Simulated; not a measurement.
Two states of GdTiSi

```
Ti Gd Si
1.0
     3.97637    0.02757   -0.01171
     0.02757    4.04767   -0.05152
    -0.02210   -0.09729    7.55096
Ti Gd Si
2 2 2
Direct
  0.71985 0.28347 0.99653
  0.24009 0.72654 0.00073
  0.27268 0.25128 0.65478
  0.73299 0.73811 0.39468
  0.26205 0.28996 0.23709
  0.71019 0.74101 0.75307
```

Level: PBE; 420 eV; 5×5×3 Γ-centred mesh; gaussian occupations (width 0.0692 eV); the program, fixed geometry.

State A: Ti1 down, Ti2 down, Gd3 up, Gd4 up (collinear spin). State B: Gd3 up, Gd4 up (collinear spin).

Task: Which state is lower, and how do they differ?

Result: State A is lower by 9.8 meV an atom at zero smearing; in free energy at this smearing B lies +9.3 meV an atom from A. So small a gap isn't resolved on this mesh where a state is a metal.

| state | free energy (meV/atom) | largest moment in a small sphere (μB) | net moment (μB/cell) | gap on mesh (eV) | pressure (GPa) | largest force (eV/Å) |
| --- | --- | --- | --- | --- | --- | --- |
| A | 0.0 | 7.08 | 13.93 | metal | 4.7 | 2.87 |
| B | 9.3 | 7.08 | 15.57 | metal | 4.5 | 2.86 |

Origin: a strained cell with displaced atoms, so it need not be a known compound. Caveats: the k mesh is coarse if the cell is a metal; atoms or cell far from equilibrium; f shells without a U or exact exchange are poorly placed.

Time and hardware: of two timed runs behind this (inputs of 6 atoms), the shorter took 38 s of wall time and the longer 42 s, on one thread (processor not recorded). The program was a development build.
